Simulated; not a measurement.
# GdTe (CsCl-type structure)

Method: PBE+U (U_eff = 6 eV on Gd 4f), scalar-relativistic; collinear spin; PAW, 420 eV, 8×8×8 k-mesh, Gaussian smearing of 0.05 eV. The datasets are the program's generated set soft_2.

```
CELL_PARAMETERS angstrom
3.82667 0.00000 0.00000
0.00000 3.82667 0.00000
0.00000 0.00000 3.82667
ATOMIC_POSITIONS crystal
Gd 0.00000 0.00000 0.00000
Te 0.50000 0.50000 0.50000
```

This is a trial structure: such lanthanide and actinide compounds mostly take the rock-salt structure.

The geometry is fixed. Moments are started on Gd in several ways. q is the propagation vector of an order in a doubled cell, in units of this cell's reciprocal vectors; doubled cells take an equivalent mesh or are counted from a ferromagnetic run in the same cell, unless said otherwise. Energies count from the first row, the state in which the cell was relaxed.

The starts:
- ferromagnetic
- no spin polarisation
- antiparallel, q = (0, 0, 1/2)
- antiparallel, q = (0, 1/2, 1/2)
- antiparallel, q = (1/2, 1/2, 1/2)

Problem. Which start ends lowest?

Solution. Lowest: ferromagnetic.

```
                            start  largest typed moment (μB)  ΔE (meV/atom)  gap on the mesh (eV)  P (GPa)  final spin moments (μB)
                    ferromagnetic                      8.19*            0.0                 metal      0.0        Gd 7.47; Te -0.06
             no spin polarisation                       0.00         4011.9                 metal      6.8                     none
    antiparallel, q = (0, 0, 1/2)                      7.00*           39.0                 metal     -0.1           Gd 7.39, -7.39
  antiparallel, q = (0, 1/2, 1/2)                      7.00*           61.8                 metal     -0.4           Gd 7.25, -7.25
antiparallel, q = (1/2, 1/2, 1/2)                      7.00*           75.8                 metal     -0.6           Gd 7.19, -7.19
```

A star marks runs that didn't start from the typed moments alone: they went on from the state of an earlier run.

The program noted a lower state or an instability beside: antiparallel, q = (0, 0, 1/2); antiparallel, q = (0, 1/2, 1/2); antiparallel, q = (1/2, 1/2, 1/2). The lower rows of the table may be what it saw.

The row without spin polarisation prices the pairing of the open shell's electrons, in one of several fillings that the shell can take under U, not a magnetic ordering energy.

Only orders that fit these small cells were tried, so the real crystal's order may be another.

Spin–orbit coupling, which matters for such heavy elements, is left out. Site moments are of spin, integrated over atomic spheres.

Run times: 7 of the runs behind this (inputs of 2 to 4 atoms) took 2.8 to 11 s of wall time each (median 3.9 s), on 2 threads of Intel Xeon 6975P-C (Granite Rapids). Launch command: `dft run input.yaml --threads 2 --pin off --max-ram 2662MiB --backend cpu --events-out ev --progress --plain --runs-dir out`. The hosts were shared, so the times are rough. The program was a development build.
